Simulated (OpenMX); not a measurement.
This OpenMX 3.8.5 run on TiI2 needs a look.

Contents of TiI2.dat:

```
System.CurrrentDirectory             ./
System.Name                          TiI2
DATA.PATH                            ./DFT_DATA13
level.of.stdout                      1
level.of.fileout                     0
Species.Number                       2
<Definition.of.Atomic.Species
  Ti  Ti7.0-s3p2d2           Ti_CA13
  I   I7.0-s3p2d2f1          I_CA13
Definition.of.Atomic.Species>

Atoms.Number                         4
Atoms.SpeciesAndCoordinates.Unit     Ang
<Atoms.SpeciesAndCoordinates
    1  Ti    0.0000000000    0.0000000000    0.0000000000   6.500  5.500
    2  I     5.3000579995    0.0000000000    1.5698073155   3.500  3.500
    3  I     2.4024342305    0.0000000000    3.8639320945   3.500  3.500
Atoms.SpeciesAndCoordinates>

Atoms.UnitVectors.Unit               Ang
<Atoms.UnitVectors
     3.8531428500   -2.3620532100    0.0000000000
     3.8531428500    2.3620532100    0.0000000000
    -0.0037934700    0.0000000000    5.4337394100
Atoms.UnitVectors>

scf.XcType                           LSDA-PW
scf.SpinPolarization                 on
scf.ElectronicTemperature            580.226
scf.energycutoff                     400.0
scf.maxIter                          75
scf.EigenvalueSolver                 band
scf.Kgrid                            7 7 5
scf.Mixing.Type                      rmm-diisk
scf.Init.Mixing.Weight               0.01
scf.Min.Mixing.Weight                0.001
scf.Max.Mixing.Weight                0.2
scf.Mixing.History                   40
scf.Mixing.StartPulay                15
scf.criterion                        1.0e-8
scf.stress.tensor                    on
MD.Type                              nomd
Dos.fileout                          on
Dos.Erange                           -15.0 15.0
Dos.Kgrid                            9 9 6
```

Potentials or basis: OpenMX 2013 LDA set, Ti7.0-s3p2d2, I7.0-s3p2d2f1, grid cutoff 400 Ry.

Command:

```bash
$ openmx TiI2.dat -nt 1 > TiI2.std
```

TiI2.std:

```text
*******************************************************
 Welcome to OpenMX   Ver. 3.8.5
 Copyright (C), 2002-2014, T. Ozaki
 OpenMX comes with ABSOLUTELY NO WARRANTY.
 This is free software, and you are welcome to
 redistribute it under the constitution of the GNU-GPL.
*******************************************************

Format error of the sequential number 3 in <Atoms.SpeciesAndCoordinates
Format error for Atoms.SpeciesAndCoordinates
Automatic determination of Kerker_factor:   1.125686527486
errors in the inputfile
```

Question: What happened, and what is wrong with the input?

Answer: The program refused the input. The input holds a flaw that was put in on purpose: atom count off by one (Atoms.Number = 4; scf.maxIter = 75).

Timing: the OpenMX run behind this (3 atoms in its input) lasted 0.01 s of wall time on one thread of Arm Neoverse V1. The host was shared with other jobs, which can slow a run.
